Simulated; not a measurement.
Sc2SbP3: competing structures

Method: DFT PBE, scalar-relativistic, plane waves, PAW. All cells share a 420 eV cutoff and Γ-centred k meshes spaced at most about 0.3 Å⁻¹ (about 0.25 or finer for metals, 2π included). Cells run with spin keep no moment; the others have no spin polarisation.

Formation energies are uncorrected and refer to the elements' standard structures at the same level. The references include black phosphorus.

These are static total energies at zero pressure. Only the structures computed here compete, so a lower one can exist. These runs have no spin–orbit coupling, which can matter for Sb. The reference form of P is held partly by dispersion forces, which this level lacks.

Invented guesses were relaxed alike, and ends that match in structure were merged. ΔE counts from the first row. Coordination counts P atoms around Sb and Sc (those within 1.25 times the shortest such distance or 1.15 times the sum of covalent radii; a plus sign parts nearer from farther groups; the shortest distance is added where it is long for a bond). The ends were matched against large subsets of the Crystallography Open Database and the Materials Project, so a missing match doesn't prove that a structure is unreported.

```csv
#,reached from,type and space group,atoms,Å³/atom,coordination,ΔE (meV/atom),gap on mesh (eV),in databases
1,Zr2CuSb3 type (P-4m2),P-4m2 (No. 115),6,19.4,"Sc 5+2, Sb 4",0,0.00,no match
2,random cell,P6/mmm (No. 191),6,21.2,"Sc 6, Sb 6 from 3.1 Å",28,0.00,no match
3,DyCo3B2 type (P6/mmm),P6/mmm (No. 191),6,19.5,"Sc 6, Sb 12 from 3.5 Å",64,0.00,no match
4,Ho2AlFe3 type (R-3m),R-3m (No. 166),6,20.5,"Sc 6, Sb 6 from 3.6 Å",305,0.00,no match
5,Gd2CoNi3 type (P-6m2),P-6m2 (No. 187),6,19.7,"Sc 6+3, Sb 3",384,0.00,no match
6,random cell,P6/mmm (No. 191),6,19.8,"Sc 5, Sb 8",502,0.00,no match
```

The lowest: Space group P-4m2 (No. 115), tetragonal, a = 3.798 Å, c = 8.079 Å. Sc is surrounded by 5 P at 2.66–2.70 Å, 2 P at 3.19 Å and 2 Sb at 3.19 Å; around Sb lie 4 P at 2.69 Å and 4 Sc at 3.19 Å; P on a site of symmetry -4m2 has 4 Sb at 2.69 Å and 4 Sc at 3.19 Å; around P on a site of symmetry 2mm lie 5 Sc at 2.66–2.70 Å. Its energy over the elements is −0.66 eV/atom. A negative formation energy is needed for stability but isn't enough: competing phases decide. An observed structure of this formula, if there is one, may be missing.

```xyz
6
Lattice="3.7984 0.0000 0.0000 0.0000 3.7984 0.0000 0.0000 0.0000 8.0785" Properties=species:S:1:pos:R:3 pbc="T T T"
Sc    0.0000    1.8992    5.5133
Sc    1.8992    0.0000    2.5652
Sb    0.0000    0.0000    0.0000
P     1.8992    1.8992    0.0000
P     0.0000    1.8992    2.8573
P     1.8992    0.0000    5.2212
```

The second: Space group P6/mmm (No. 191), hexagonal, a = 6.243 Å, c = 3.761 Å. Sc is surrounded by 6 P at 2.60 Å; Sb is surrounded by 6 P at 3.12 Å; P has 4 Sc at 2.60 Å, 2 Sb at 3.12 Å and 4 P at 3.12 Å. Counting P atoms around Sb and Sc, the first has Sc 5+2, Sb 4 and the second has Sc 6, Sb 6 from 3.1 Å. Cells relaxed within their symmetry can be saddle points. Some types were kept out of the candidates beforehand, so the set may lack a known form.
